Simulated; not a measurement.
# CuO (Pm-3m): reference runs

Reference runs on CuO: the cell as given and a disturbed copy.

All numbers are computed with an electronic-structure code; they aren't measurements. Logs are shortened: lines on timing, memory, paths and dates and some standing lists are left out, and cuts for length are marked.

**1. The structure**

It takes space group Pm-3m (No. 221, cubic). Conventional cell: a = 2.553 Å, b = 2.553 Å, c = 2.553 Å, α = 90.00°, β = 90.00°, γ = 90.00°. Cu (site symmetry m-3m) is surrounded by 8 O at 2.21 Å. O (site symmetry m-3m) has 8 Cu at 2.21 Å as nearest neighbours.

Measurements of this composition are mostly on another form, of space group No. 15.

**2. Single point, PBE**

Input file input.yaml:

```yaml
crystal:
  lattice:
    - [2.55255061, 0.0, 0.0]
    - [0.0, 2.55255061, 0.0]
    - [0.0, 0.0, 2.55255061]
  atoms:
    - { symbol: Cu, position: [0.0, 0.0, 0.0] }
    - { symbol: O, position: [0.5, 0.5, 0.5] }
hamiltonian:
  xc: pbe
  pseudopotentials: { kind: paw }
kpoints:
  mp_grid: { grid: [10, 10, 10] }
scf:
  occupations: { method: fermi_dirac, width: 0.05 }
output:
  forces: true
  stress: true
  eigenvalues: true
```

Potentials or basis: built-in PAW.

Started as:

```bash
dft run input.yaml --threads 2 --pin off --max-ram 5632MiB --backend cpu --events-out ev --progress --plain --runs-dir out
```

Log:

```text
Warning: RAYON_NUM_THREADS=2 ignored (pool sized by the plan → 2); use --threads N
Engine: dft, x86_64-unknown-linux-gnu
Pseudopotentials: kind: paw
Pseudopotential: Cu, paw, valence charge 19, recommended cutoff 420 eV (normal), Cu.paw
Pseudopotential: O, paw, valence charge 6, recommended cutoff 420 eV (normal), O.paw
Functional definition: PBE
  parameter kappa = 0.804
  parameter beta = 0.06672455060314922
  exchange = pbe_x(kappa = kappa, mu = beta*pi^2/3)
  correlation = pbe_c(beta = beta)
Crystal: 2 atoms, lattice volume = 16.631 Å³
Basis set: ecut = 420 eV, 341 PW (Γ), exchange–correlation on 36×36×36 points (8 copies of the dense FFT grid, shifted against one another)
Bands: 17, of which v1, the nominal top of the filled ones, is band 13 counted from 1 (12 counted from 0)
Symmetry: 48 space group operations
Space group: Pm-3m (ITA 221), of the structure as read, at distance tolerance 2.6e-5 Å
k-points: 56 of 1000
Non-local potential: Cu, projectors of the file, l = 0: 3, l = 1: 2, l = 2: 3, l = 3: 1
Non-local potential: O, projectors of the file, l = 0: 2, l = 1: 2, l = 2: 1
PAW form: soft (Blöchl's): semilocal exchange-correlation on the pseudo side does not see the compensation charge
PAW one-centre angular grid: Cu, 590 points (default); XC on 64 Gauss nodes
PAW one-centre angular grid: O, 110 points (default); XC on 64 Gauss nodes
Initial density: superposition of atomic densities (neutral atoms: chi_scale 0, normalization atom), corrected by the library's trained network
Initial wavefunctions: pseudopotential atomic-orbital guess
Functional: x = pbe(κ = 0.804, μ = 0.2195149727645171), c = pbe(β = 0.06672455060314922)
SCF iter   1: F=—  HF=-7189.905788 eV  |F-HF|=—  |Δ(HF+E_count)|=         —  Δρ=8.92e-3  dr2=1.02e-2  ethr=1.77e-3  ⟨swp⟩=5.2  Hψ=4058  notcnv=0
preconditioner: auto → none  [metal: Δε(μ)=0.032 eV  Ē_g=15.870 eV  σ=0.050 eV  W_gap=0.16  n_scr=6 (ndim 8)  ℏωp=37.5 eV  f_vac=0.000  D(μ)=2.75/eV (n_scr^D=32)  sad-step TF]
SCF iter   2: F=—  HF=-7189.905449 eV  |F-HF|=—  |Δ(HF+E_count)|=   3.39e-4  Δρ=5.22e-3  dr2=4.34e-3  ethr=4.08e-5  ⟨swp⟩=1.0  Hψ=1400  notcnv=0
SCF iter   3: F=—  HF=-7189.905035 eV  |F-HF|=—  |Δ(HF+E_count)|=   4.14e-4  Δρ=2.14e-3  dr2=4.50e-4  ethr=1.74e-5  ⟨swp⟩=1.0  Hψ=959  notcnv=0
SCF iter   4: F=—  HF=-7189.904898 eV  |F-HF|=—  |Δ(HF+E_count)|=   1.38e-4  Δρ=2.32e-4  dr2=2.04e-6  ethr=1.80e-6  ⟨swp⟩=2.1  Hψ=1343  notcnv=0
SCF iter   5: F=—  HF=-7189.904825 eV  |F-HF|=—  |Δ(HF+E_count)|=   7.31e-5  Δρ=4.88e-5  dr2=1.87e-7  ethr=8.15e-9  ⟨swp⟩=2.0  Hψ=1653  notcnv=0
SCF iter   6: F=-7189.904825 eV  HF=-7189.904825 eV  |F-HF|=9.44e-10  |Δ(HF+E_count)|=   2.58e-8  Δρ=4.30e-6  dr2=1.73e-9  ethr=4.00e-10  ⟨swp⟩=5.0  Hψ=4175  notcnv=0
SCF 1 converged in 6 iterations: F = -7189.904825 eV  dr2 = 1.73e-9
SCF converged after 6 iterations
Free energy (F): -7189.904825 eV
Harris-Foulkes:  -7189.904825 eV  (|F-HF|=9.44e-10)
Internal energy: -7189.882529 eV  (E = F + TS)
E sigma→0 (E₀):  -7189.893677 eV
Entropy (-TS):   -0.022295 eV (-11.148 meV/atom)
Fermi energy:    15.627699 eV
--- Per-component energies (eV) ---
  E_band       = -334.712923
  E_kinetic    = 473.281165
  E_local      = -4306.431696  (includes V_loc(G=0)·N_el)
  E_nonlocal   = 444.973009
  E_hartree    = 1877.697632
  E_xc         = -162.350700
  E_vxc        = -208.526388  (∫ρ·V_xc dr)
  E_paw        = -1824.137872  (= ΣΔE_a)
  E_vpaw       = -493.406291  (= ΣTr[D̂ρ^β])
  E_aug_tail   = 0.002769  (compensation charges beyond the density's cutoff)
  E_ewald      = -3692.916837
  E_smearing   = -0.022295  (= −TS)
  E_closure    = -0.000000  (closes the sum)
  Σ components = -7189.904825   (vs F -7189.904825, Δ=0.00e0)
--- Forces (eV/Å), atoms counted from 1 ---
  atom   1  Cu    -0.00000000     0.00000000    -0.00000000
  atom   2  O      0.00000000     0.00000000     0.00000000
  max |Σ_I F_I| component: 1.88e-29 eV/Å
--- Stress (GPa, compression-positive) ---
       20.823021       0.000000       0.000000
       -0.000000      20.823021       0.000000
        0.000000      -0.000000      20.823021
  P = ⅓ Tr σ = 20.8230 GPa (208.230 kbar)
--- Band table (eV; the first three rows and the last of 56) ---
  k-point 0: bands = ["-96.6734", "-54.0346", "-54.0346", "-54.0346", "-4.5317", "11.9406", "11.9406", "13.4996", "13.4996", "13.4996", "13.8995", "13.8995", "13.8995", "16.8554", "31.7876", "31.7876", "36.4905"]
  k-point 1: bands = ["-96.6728", "-54.0402", "-54.0341", "-54.0341", "-4.4150", "11.5622", "11.9698", "13.0673", "13.0673", "13.1393", "13.9061", "14.3760", "14.3760", "17.5947", "31.1347", "31.8829", "36.3002"]
  k-point 2: bands = ["-96.6717", "-54.0549", "-54.0329", "-54.0329", "-4.0901", "10.1887", "12.0469", "12.5641", "12.5641", "13.2635", "13.9234", "14.9980", "14.9980", "18.9001", "29.5452", "32.1653", "35.7375"]
  k-point 55: bands = ["-96.6591", "-54.0817", "-54.0817", "-54.0817", "-1.1114", "8.9795", "8.9795", "8.9795", "14.4327", "14.4327", "16.0069", "16.0069", "16.0069", "22.6944", "22.6944", "22.6944", "29.9197"]
```

It took 1.6 s on 2 threads of AMD EPYC (Zen 3), shared host; peak memory 0.3 GiB.

What came out:

```
Free energy            : -7189.9048 eV
Pressure               : 20.8 GPa
Band gap on the k mesh : none (metal or under the smearing width)
```

Levels at points of the mesh, in eV from the Fermi level:
| k point | band 11 | band 12 | band 13 | band 14 | band 15 | band 16 |
| --- | --- | --- | --- | --- | --- | --- |
| (0.00, 0.00, 0.00) | -1.73 | -1.73 | -1.73 | 1.23 | 16.16 | 16.16 |
| (0.00, 0.00, -0.50) | -1.21 | 0.46 | 0.46 | 6.92 | 8.65 | 17.79 |
| (0.00, -0.50, -0.50) | -2.25 | -1.23 | -1.07 | 5.56 | 12.05 | 12.05 |
| (-0.50, -0.50, -0.50) | 0.38 | 0.38 | 0.38 | 7.07 | 7.07 | 7.07 |

Caveat: so large a pressure means that the cell lies far from this level's equilibrium, or that cutoff or potentials fall short; the pressure holds a Pulay correction of +0.8 GPa for the finite cutoff; an odd number of electrons without spin polarisation forces a metal; a magnetic or distorted state may lie lower; the run has no spin polarisation; semilocal functionals often make such compounds metallic where correlation or magnetic order opens a gap, which also shifts bond lengths. With open d or f shells a metallic result of PBE can be an artefact of self-interaction; +U or a hybrid may open a gap.

**3. Single point, PBE (atoms moved at random, drawn with an rms of 0.05 Å)**

Changes to input.yaml since step 2:

```diff
@@ -6,4 +6,4 @@
   atoms:
-    - { symbol: Cu, position: [0.0, 0.0, 0.0] }
-    - { symbol: O, position: [0.5, 0.5, 0.5] }
+    - { symbol: Cu, position: [0.012894, 0.002747, -0.003667] }
+    - { symbol: O, position: [0.483761, 0.502269, 0.500364] }
 hamiltonian:
@@ -19 +19,5 @@
   eigenvalues: true
+  write_density: true
+  write_potential: true
+  elf: true
+  volumetric_format: npy
```

Potentials or basis: built-in PAW.

Started as:

```bash
dft run input.yaml --threads 2 --pin off --max-ram 5632MiB --backend cpu --events-out ev --progress --plain --runs-dir out
```

Run time: 17 s. Hardware: 2 threads of AMD EPYC (Zen 3), shared host; peak memory 0.47 GiB.

Results (log left out):

```
Free energy            : -7189.8978 eV
Pressure               : 21.4 GPa
Largest force          : 0.182 eV/Å
Band gap on the k mesh : none (metal or under the smearing width)
```

Forces on the atoms (eV/Å):
```
Cu  -0.180 -0.003  0.027
O    0.180  0.003 -0.027
```

Stress tensor (GPa, compression positive):
```
21.23  0.00 -0.04
 0.00 21.44  0.00
-0.04  0.00 21.44
```

Levels at points of the mesh, in eV from the Fermi level:
```tsv
k point	band 11	band 12	band 13	band 14	band 15	band 16
(0.00, 0.00, 0.00)	-1.74	-1.65	-1.65	1.22	16.05	16.15
(0.00, 0.00, -0.50)	-1.22	0.41	0.47	6.94	8.62	17.82
(0.00, -0.50, 0.00)	-1.22	0.41	0.46	6.94	8.62	17.82
(0.00, -0.50, -0.50)	-2.25	-1.24	-0.99	5.55	12.07	12.07
(-0.50, 0.00, 0.00)	-1.20	0.44	0.45	6.91	8.65	17.79
(-0.50, 0.00, -0.50)	-2.25	-1.23	-0.99	5.52	12.06	12.10
(-0.50, -0.50, 0.00)	-2.25	-1.23	-0.99	5.52	12.06	12.10
(-0.50, -0.50, -0.50)	0.35	0.35	0.37	7.07	7.11	7.11
```

Caveat: the pressure holds a Pulay correction of +0.9 GPa for the finite cutoff; an odd number of electrons without spin polarisation forces a metal; a magnetic or distorted state may lie lower; the run has no spin polarisation; semilocal functionals often make such compounds metallic where correlation or magnetic order opens a gap, which also shifts bond lengths.
